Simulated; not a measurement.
Computed with DFT PBE, scalar-relativistic, plane waves, PAW. All cells share a 420 eV cutoff and Γ-centred k meshes spaced at most about 0.3 Å⁻¹ (about 0.25 or finer for metals, 2π included). Spin is collinear in cells that carry moments; the others ran without spin or lost their moments.

Each guess is relaxed in cell and atoms at zero pressure, on a coarse mesh first where it starts far from rest and then on a converged one. The steps can't lower the symmetry of the start, but it can rise. Energies are static (0 K, no zero-point motion).

Two unrelaxed guesses for NbAl2F3:

Guess 1.

```
CELL_PARAMETERS angstrom
-2.60879 2.60879 3.62663
2.60879 -2.60879 3.62663
2.60879 2.60879 -3.62663
ATOMIC_POSITIONS crystal
Al 0.75000 0.25000 0.50000
Al 0.25000 0.75000 0.50000
Nb 0.00000 0.00000 0.00000
F 0.20136 0.20136 0.00000
F 0.79864 0.79864 0.00000
F 0.50000 0.50000 0.00000
```

Guess 2.

```
CELL_PARAMETERS angstrom
4.30722 0.00000 0.00000
-2.15361 3.73016 0.00000
0.00000 0.00000 5.53126
ATOMIC_POSITIONS crystal
Al 0.33333 0.66667 0.50000
Al 0.00000 0.00000 0.50000
Nb 0.00000 0.00000 0.00000
F 0.33333 0.66667 0.14817
F 0.33333 0.66667 0.85183
F 0.66667 0.33333 0.00000
```

Task: Where do they end, and which end is lower?

Result: Guess 2 ends lower, by 0.41 eV/atom. Guess 1: I4/mmm at 16.5 Å³/atom → I4/mmm at 14.8 Å³/atom; Guess 2: P-6m2 at 14.8 Å³/atom → P-6m2 at 15.6 Å³/atom. Counting F atoms around Al and Nb (those within 1.25 times the shortest such distance or 1.15 times the sum of covalent radii, 1.27 where that leaves under three; a plus sign parts nearer from farther groups; the shortest distance is added where it exceeds 1.18 times the sum of covalent radii; a slash parts the counts of unlike sites), the end of guess 1 has Nb 2, Al 4 from 2.2 Å and the end of guess 2 has Nb 3+6, Al 2/6 from 3.1 Å. End of guess 1. Conventional cell: a = 4.377 Å, c = 9.285 Å. Al has 4 F at 2.19 Å; around Nb lie 2 F at 2.29 Å; around F on a site of symmetry 4mm lie 4 Al at 2.19 Å, 1 Nb at 2.29 Å and 1 F at 2.35 Å; 1 more site not described. End of guess 2. Conventional cell: a = 4.242 Å, c = 6.025 Å. Around Al on its first site lie 2 F at 1.88 Å and 3 Al at 2.45 Å; Nb is surrounded by 3 F at 2.45 Å, 6 F at 2.70 Å and 2 Al at 3.01 Å; around F on a site of symmetry 3m lie 1 Al at 1.88 Å, 1 F at 2.27 Å, 3 Nb at 2.70 Å, 3 F at 2.70 Å and 3 Al at 3.09 Å; 2 more sites not described.

Ends held by symmetry can be saddle points. Neither end is the lowest form computed: that has space group R-3m (No. 166) and lies 0.45 eV/atom below the better end. A magnetic state wasn't ruled out in cells without spin, among them I4/mmm. The magnetic state reached may not be the lowest. Some candidate types were left out of the draw beforehand, so a known form may be missing.
